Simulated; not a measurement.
## Structure search: one PrPb5 candidate

Theory: DFT PBE, scalar-relativistic, plane waves, PAW, and for the lanthanide a 4f-in-core norm-conserving potential. Cutoff 660 eV, Gaussian smearing, Γ-centred meshes. Cell and atoms relax first on a coarse mesh, the cell is then made exact in the group found at 0.06 to 0.08 Å, and last on a converged mesh; the steps can't lower the symmetry of their start. No spin polarisation.

The cell of PrPb5 is invented: random cell by space group and Wyckoff sites (F-43m, No. 216). Its size is a rough estimate.

```cif
data_structure
_symmetry_space_group_name_H-M 'F-43m'
_symmetry_Int_Tables_number 216
_cell_length_a 9.0069
_cell_length_b 9.0069
_cell_length_c 9.0069
_cell_angle_alpha 90.000
_cell_angle_beta 90.000
_cell_angle_gamma 90.000
_cell_volume 730.68
loop_
_atom_site_label
_atom_site_type_symbol
_atom_site_symmetry_multiplicity
_atom_site_Wyckoff_symbol
_atom_site_fract_x
_atom_site_fract_y
_atom_site_fract_z
_atom_site_occupancy
Pr1 Pr 4 b 0.50000 0.00000 0.00000 1
Pb1 Pb 16 e 0.37280 0.12720 0.37280 1
Pb2 Pb 4 d 0.25000 0.25000 0.75000 1
```

Formation energies are uncorrected and refer to the elements' standard structures at the same level.

Q: Which structure results?

A: The symmetry stays F-43m (No. 216). The volume per atom grows by 7.6 %, from 30.4 to 32.8 Å³. The shortest distance goes from 3.13 Å (Pb–Pb) to 3.26 Å (Pb–Pb). The end is written in a standard setting, so origin, axes and order of atoms can differ from the start's. Conventional cell: a = 9.231 Å. Around Pr lie 16 Pb at 3.83–4.00 Å; around Pb on a site of symmetry 3m lie 6 Pb at 3.26–3.27 Å, 3 Pr at 3.83 Å and 3 Pb at 3.83 Å; around Pb on a site of symmetry -43m lie 12 Pb at 3.83 Å and 4 Pr at 4.00 Å.

```cif
data_structure
_symmetry_space_group_name_H-M 'F-43m'
_symmetry_Int_Tables_number 216
_cell_length_a 9.2306
_cell_length_b 9.2306
_cell_length_c 9.2306
_cell_angle_alpha 90.000
_cell_angle_beta 90.000
_cell_angle_gamma 90.000
_cell_volume 786.49
loop_
_atom_site_label
_atom_site_type_symbol
_atom_site_symmetry_multiplicity
_atom_site_Wyckoff_symbol
_atom_site_fract_x
_atom_site_fract_y
_atom_site_fract_z
_atom_site_occupancy
Pr1 Pr 4 b 0.50000 0.00000 0.00000 1
Pb1 Pb 16 e 0.37491 0.37491 0.12509 1
Pb2 Pb 4 d 0.25000 0.25000 0.75000 1
```

Q: Give its energy and gap.

A: The energy over the elements is −0.06 eV/atom and the gap on the 6×6×6 mesh of the 6-atom cell is 0 eV (a metal).

The last run used Gaussian smearing of 0.10 eV. These runs have no spin–orbit coupling, which can matter for Pb. Symmetry constrained the relaxation, so the result can be a saddle point. Another cell of the same search, in P6/mmm, lies 112 meV/atom lower, so this cell isn't the stable form at this level.

The lanthanide is trivalent by construction, without f bands, f moments or other valences. The reference runs of the other elements, and any phases without the lanthanide, used 420 eV, which shifts energies against them by under 10 meV/atom. The lanthanide's reference is the lowest of its hcp, dhcp and fcc cells.

Timing: 3 of the runs behind this (PBE cell relaxation; inputs of 6 atoms) took 18 s to 1.9 min of wall time each, on one thread of Intel Xeon Platinum 8488C (Sapphire Rapids). Launch command: `dft run input.yaml --threads 1 --pin off --max-ram 2816MiB --backend cpu --events-out ev --progress --plain --runs-dir out`. The hosts were shared with other jobs. The program was a development build.
